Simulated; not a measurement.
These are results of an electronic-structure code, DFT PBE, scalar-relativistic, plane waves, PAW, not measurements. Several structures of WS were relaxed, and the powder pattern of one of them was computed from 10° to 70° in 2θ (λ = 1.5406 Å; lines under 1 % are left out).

Cu Kα1 powder pattern (kinematic, no thermal factors).
| 2θ (°) | relative intensity |
| --- | --- |
| 12.90 | 100 |
| 25.70 | 9 |
| 31.15 | 1 |
| 34.37 | 23 |
| 36.35 | 10 |
| 38.55 | 49 |
| 39.38 | 1 |
| 42.98 | 8 |
| 45.17 | 9 |
| 45.21 | 16 |
| 45.63 | 17 |
| 47.17 | 8 |
| 53.39 | 2 |
| 56.42 | 7 |
| 58.49 | 3 |
| 59.31 | 5 |
| 61.35 | 3 |
| 63.35 | 3 |
| 64.96 | 3 |
| 65.83 | 11 |
| 68.32 | 2 |
| 69.54 | 1 |

Question: Which structure gives it?
A.

Space group Pm-3m (No. 221). a = 3.008 Å, b = 3.008 Å, c = 3.008 Å, α = 90.00°, β = 90.00°, γ = 90.00°
```csv
atom,site,symmetry,x,y,z
W,1b,m-3m,0.5000,0.5000,0.5000
S,1a,m-3m,0.0000,0.0000,0.0000
```

B.

Space group Cmcm (No. 63). a = 2.934 Å, b = 13.718 Å, c = 4.012 Å, α = 90.00°, β = 90.00°, γ = 90.00°
| atom | site | symmetry | x | y | z |
| --- | --- | --- | --- | --- | --- |
| W | 4c | m2m | 0.5000 | 0.7012 | 0.7500 |
| S | 4c | m2m | 0.5000 | 0.8667 | 0.7500 |

C.

Space group P4/nmm:1 (No. 129). a = 3.798 Å, b = 3.798 Å, c = 4.391 Å, α = 90.00°, β = 90.00°, γ = 90.00°
```csv
atom,site,symmetry,x,y,z
W,2c,4mm,0.0000,0.5000,0.3576
S,2a,-4m2,0.0000,0.0000,0.0000
```

D.

Space group R3m:H (No. 160). a = 3.029 Å, b = 3.029 Å, c = 12.191 Å, α = 90.00°, β = 90.00°, γ = 120.00°
```tsv
atom	site	symmetry	x	y	z
W	3a	3m	0.0000	0.0000	0.0240
S	3a	3m	0.0000	0.0000	0.2268
```

Answer: B. Its strongest line, at 2θ = 12.90°, has d = λ/(2 sin θ) = 6.859 Å and is the (0 2 0) reflection of the conventional Cmcm cell with a = 2.934 Å, b = 13.718 Å, c = 4.012 Å. The others have their strongest lines at 42.5° (A); 31.1° (C); 35.0° (D).

The cells needn't be stable.
